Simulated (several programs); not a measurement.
## Many methods on one cell: GeSi (honeycomb monolayer)

A free-standing honeycomb monolayer of GeSi, relaxed with r2SCAN in the unnamed code, was computed with several methods. In-plane lattice: a = 3.910 Å, b = 3.910 Å, γ = 120.0°; thickness between the outer nuclei 0.51 Å. Around Ge lie 3 Si at 2.31 Å; around Si lie 3 Ge at 2.31 Å. Computed, not measured; no magnetism was allowed, and whether the structure is a known phase isn't checked.

```cif
data_structure
_symmetry_space_group_name_H-M 'P 1'
_symmetry_Int_Tables_number 1
_cell_length_a 3.9097
_cell_length_b 3.9097
_cell_length_c 24.6000
_cell_angle_alpha 90.000
_cell_angle_beta 90.000
_cell_angle_gamma 120.000
_cell_volume 325.65
loop_
_atom_site_label
_atom_site_type_symbol
_atom_site_fract_x
_atom_site_fract_y
_atom_site_fract_z
_atom_site_occupancy
Ge1 Ge 0.33333 0.66667 0.32290 1
Si1 Si 0.66667 0.33333 0.34377 1
```
Two periodic directions, a and b.

Gaps and times are for a single point on this cell. Times are rough, from shared hosts (AMD EPYC 7R13 Processor; Arm Neoverse V1; NVIDIA H100 80GB HBM3), and each method has its own mesh and cell size. PM6 (MOPAC), PM7 (MOPAC), GFN1-xTB (tblite), GFN2-xTB (tblite) treat a cluster of cells at its zone centre, which samples few k points: where these miss a band edge, the gap comes out too large for that reason alone. Gaps from k meshes are read at a limited set of points (mesh, symmetry points, PBE's band edges), so each method's own least gap may be somewhat smaller. Force fields have no electrons; where one was fitted to this phase, its volume and modulus reflect the fit. xTB and the PM methods were fitted mostly to molecules, and can miss a solid's gap by electronvolts. Minimal bases can be far off for gaps. Times of the plane-wave ladder aren't listed, since it ran on unlike processors and cards. d marks a direct gap, i an indirect one (no mark: not told apart), a dash a value that wasn't computed or didn't pass its checks.

| method | kind | gap (eV) | atoms computed | processor time |
| --- | --- | --- | --- | --- |
| SiCGe.tersoff (LAMMPS) | force field | – | 2 | – |
| PM7 (MOPAC) | semi-empirical | 4.29 | cluster | – |
| PM6 (MOPAC) | semi-empirical | 3.65 | cluster | – |
| GFN1-xTB (tblite) | tight binding | 0.34 | cluster | – |
| GFN2-xTB (tblite) | tight binding | 0.22 | cluster | – |
| light PBE (260 eV and a coarse mesh) | light plane-wave | 0.01 | 2 | 3.9 s |
| PBE/single zeta (GPAW) | small basis | 0.04 d | 2 | – |
| LDA | semilocal | 0.04 d | 2 | – |
| PBE | semilocal | 0.01 | 2 | – |
| PBE+SOC | semilocal | 0.01 | 2 | – |
| r2SCAN | semilocal | 0.04 d | 2 | – |
| HSE06+SOC | hybrid | 0.03 d | 2 | – |
| HSE06 | hybrid | 0.02 | 2 | – |
| PBE0 | hybrid | 0.49 d | 2 | – |

With PBE the bands overlap or touch, or nearly. Semilocal functionals can close a real gap, so this doesn't show a metal; small gaps of other methods may in turn close between the points read or with spin-orbit coupling, and the solid may be a semimetal.

Only the rows marked +SOC include spin-orbit coupling.
